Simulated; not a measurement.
These are results of an electronic-structure code, DFT PBE, scalar-relativistic, plane waves, PAW, and for the lanthanide a 4f-in-core norm-conserving potential, not measurements. Several structures of NdAs from a search were relaxed, and the powder pattern of one of them was computed from 10° to 70° in 2θ (λ = 1.5406 Å).

Cu Kα1 powder pattern (kinematic, no thermal factors).
2θ (°) (relative intensity): 25.57 (17), 29.61 (100), 42.37 (75), 50.15 (8), 52.54 (26), 61.48 (12), 67.69 (3), 69.70 (34)

Task: Which structure gives it?
A. Space group Cmcm (No. 63), orthorhombic, a = 4.035 Å, b = 11.602 Å, c = 4.498 Å. Nd is surrounded by 5 As at 2.96–3.02 Å and 2 As at 3.48 Å; As has 5 Nd at 2.96–3.02 Å and 2 Nd at 3.48 Å.
B. Space group Fm-3m (No. 225), cubic, a = 6.028 Å. Around Nd lie 6 As at 3.01 Å; As is surrounded by 6 Nd at 3.01 Å.
C. Space group Cmmm (No. 65), orthorhombic, a = 4.583 Å, b = 5.798 Å, c = 3.868 Å. Nd has 4 As at 3.00 Å, 4 As at 3.48 Å and 6 Nd at 3.70–3.87 Å; around As lie 4 Nd at 3.00 Å, 4 Nd at 3.48 Å and 6 As at 3.70–3.87 Å.

Result: B. Its strongest line, at 2θ = 29.61°, has d = λ/(2 sin θ) = 3.014 Å and is the (2 0 0) reflection of the conventional Fm-3m cell with a = 6.028 Å. The others have their strongest lines at 30.7° (Cmcm); 34.0° (Cmmm). In energy it is the lowest of those shown.

These are computed cells and needn't be stable.

The lanthanide is trivalent by construction, without f bands, f moments or other valences.

Time and hardware: 3 of the runs behind this (PBE cell relaxation; inputs of 2 to 4 atoms) took 36 s to 3.8 min of wall time each, on one thread of Arm Neoverse V2. Launch command: `dft run input.yaml --threads 1 --pin off --max-ram 2816MiB --backend cpu --events-out ev --progress --plain --runs-dir out`. The hosts were shared with other jobs. The program was a development build.
